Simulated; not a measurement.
All numbers below come from DFT PBE, scalar-relativistic, plane waves, PAW. All cells share a 420 eV cutoff and Γ-centred k meshes spaced about 0.3 Å⁻¹ or finer (0.25 for metals, 2π included). No spin polarisation.

Relaxed structures of SnBi2O2, with energies over the first row. Coordination counts O atoms around Bi and Sn (those within 1.25 times the shortest such distance or 1.15 times the sum of covalent radii; the shortest distance is added where it is long for a bond; a slash parts the counts of unlike sites).

```tsv
#	form	sites	V (Å³/atom)	coordination	ΔE (meV/atom)
1	I4mm	Sn 2a; Bi 2a, 2a; O 4b	21.7	Sn 4, Bi 4/8 from 4.1 Å	0
2	I4/mmm	Sn 2a; Bi 4e; O 4d	22.0	Sn 8 from 4.2 Å, Bi 4	147
```

A further structure, relaxed alike:

```
CELL_PARAMETERS angstrom
3.35252 0.00000 0.00000
-1.67626 2.90337 0.00000
0.00000 0.00000 11.36546
ATOMIC_POSITIONS crystal
Sn 0.00000 0.00000 0.00000
Bi 0.33333 0.66667 0.37642
Bi 0.66667 0.33333 0.62358
O 0.66667 0.33333 0.08675
O 0.33333 0.66667 0.91325
```

Question: Place it among the others.

Answer: It is the lowest, 32 meV/atom below row 1, with space group P-3m1 (No. 164) and 22.1 Å³/atom. Counting O atoms around Bi and Sn, this cell has Sn 6, Bi 3 from 3.8 Å and row 1 has Sn 4, Bi 4/8 from 4.1 Å. Sn is surrounded by 6 O at 2.17 Å; around Bi lie 9 Bi at 3.35–3.41 Å and 3 O at 3.82 Å; O has 3 Sn at 2.17 Å, 3 O at 2.76 Å, 6 O at 3.35 Å and 3 Bi at 3.82 Å.

No dispersion correction is applied, so the spacing and binding between layers, chains or molecules are poorly described (P-3m1), and this can change margins and order among such cells. These runs have no spin–orbit coupling, which can matter for Bi. The further cell has imaginary phonons (to 30i cm⁻¹ on its k mesh, which matters in a metal), so it may be a saddle point. Other cells relaxed within their symmetry can be saddle points. Some candidate types were left out of the draw beforehand, so a known form may be missing.

Wall times, where recorded: PBE cell relaxation (3 runs, 5 atoms), 2.7 to 10 min each on one thread; PBE phonon run, 14 min on 3 threads. They ran on Intel Xeon Platinum 8259CL (Skylake/Cascade Lake). Launch command of the longest: `dft run input.yaml --threads 3 --pin off --max-ram 7680MiB --backend cpu --events-out ev --progress --plain --runs-dir out`. Each time covers all that its run computed. The hosts were shared with other jobs. The program was a development build.
